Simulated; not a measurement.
# Structures of Hf3Cd: which is lowest?

Plane-wave DFT with scalar-relativistic PAW potentials, cutoff 420 eV, Γ-centred meshes chosen by cell and gap, Gaussian smearing with energies taken to zero width. Every cell was relaxed (cell and atoms) in a run of its own, within the symmetry of its start. Functional: PBE.

Relaxed structures (starts from databases or built by putting these elements on another compound's sites):
A. Pm-3m, 4 atoms in the computed cell, a = 4.421 Å; sites (symmetry × multiplicity) Hf 4/mm.m × 3, Cd m-3m × 1; start: built
B. Pm-3n, 8 atoms in the computed cell, a = 5.571 Å; sites (symmetry × multiplicity) Hf -4m.2 × 6, Cd m-3. × 2; start: built

Rank them by energy. Could pressure change the order?

```tsv
structure	group	E − E(lowest) (meV/atom)	V (Å³/atom)	gap on mesh (eV)
A	Pm-3m	0.0	21.60	0.00
B	Pm-3n	27.2	21.61	0.00
```

A is lowest, 27 meV/atom under B. The two lowest differ in volume by under 3 %, too little for a first-order estimate of what pressure does to that pair (other pairs aren't weighed here); with rigid cells even 3 % in favour of the higher one would need about 7 GPa. Other structures may lie lower than all of these, and vibrations aren't counted.

Spin-orbit coupling is left out, which matters for the bands of heavy elements.

Timing: of two timed runs behind this (PBE cell relaxation; inputs of 4 to 8 atoms), the shorter took 71 s of wall time and the longer 4.6 min, on one thread of Arm Neoverse V1. Launch command: `dft run input.yaml --threads 1 --pin off --max-ram 2560MiB --backend cpu --events-out ev --progress --plain --runs-dir out`. The hosts were shared, and the program was a development build.
